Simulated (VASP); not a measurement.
# Sr: spin susceptibility from a Zeeman field

Sr, Fm-3m (no. 225), 1 atom in the cell. PBE, Zeeman field on the spins; PAW potentials Sr_sv (PBE set).

BEXT (eV): 0.005.

## Input

INCAR.step1:
```
SYSTEM = Sr
  PREC = Accurate
  ENCUT = 600
  EDIFF = 1E-7
  NELM = 200
  ALGO = Normal
  ISMEAR = -5
  SIGMA = 0.1
  LREAL = .FALSE.
  LASPH = .TRUE.
  LMAXMIX = 4
  LORBIT = 11
  LWAVE = .FALSE.
  LCHARG = .TRUE.
  GGA = PE
  ISPIN = 2
  MAGMOM = 1*0
  NBANDS = 12
```

INCAR.step2, as INCAR.step1 but for:
```
- LCHARG = .TRUE.
+ LCHARG = .FALSE.
+ BEXT = -0.005
+ ICHARG = 11
```

INCAR.step3, as INCAR.step2 but for:
```
- BEXT = -0.005
+ BEXT = 0.005
```

INCAR.step4, as INCAR.step3 but for:
```
- BEXT = 0.005
- ICHARG = 11
+ BEXT = -0.005
+ ICHARG = 1
```

INCAR.step5, as INCAR.step4 but for:
```
- BEXT = -0.005
+ BEXT = 0.005
```

KPOINTS:
```
Automatic mesh
0
Gamma
  14 14 14
  0 0 0
```

POSCAR:
```
Sr
1.0
    0.0000000000      3.0423500000      3.0423500000
    3.0423500000      0.0000000000      3.0423500000
    3.0423500000      3.0423500000      0.0000000000
Sr
1
Direct
    0.0000000000      0.0000000000      0.0000000000
```

Commands (each step's output is kept before the next begins):
```
cat potpaw_PBE.64/Sr_sv/POTCAR > POTCAR
cp INCAR.step1 INCAR
mpirun -np 4 vasp_std > vasp.out
cp INCAR.step2 INCAR
mpirun -np 4 vasp_std > vasp.out
cp INCAR.step3 INCAR
mpirun -np 4 vasp_std > vasp.out
cp INCAR.step4 INCAR
mpirun -np 4 vasp_std > vasp.out
cp INCAR.step5 INCAR
mpirun -np 4 vasp_std > vasp.out
```

## Result

- Spin response (muB per atom per eV): 2.43
- Stoner enhancement: 2.30
- Spin susceptibility (1e-6 emu per mole of atoms): 79

Spin moment in the field:

| BEXT (eV) | Density fixed (muB) | Density relaxed (muB) |
|---|---|---|
| -0.005 | 0.0053 | 0.0121 |
| 0.005 | -0.0053 | -0.0121 |

BEXT raises the spin-up levels and lowers the spin-down ones by its value.

VASP 6.6.1 took 250 s on 4 cores (Intel Xeon Platinum 8375C @ 2.90GHz (Ice Lake)), a shared host.
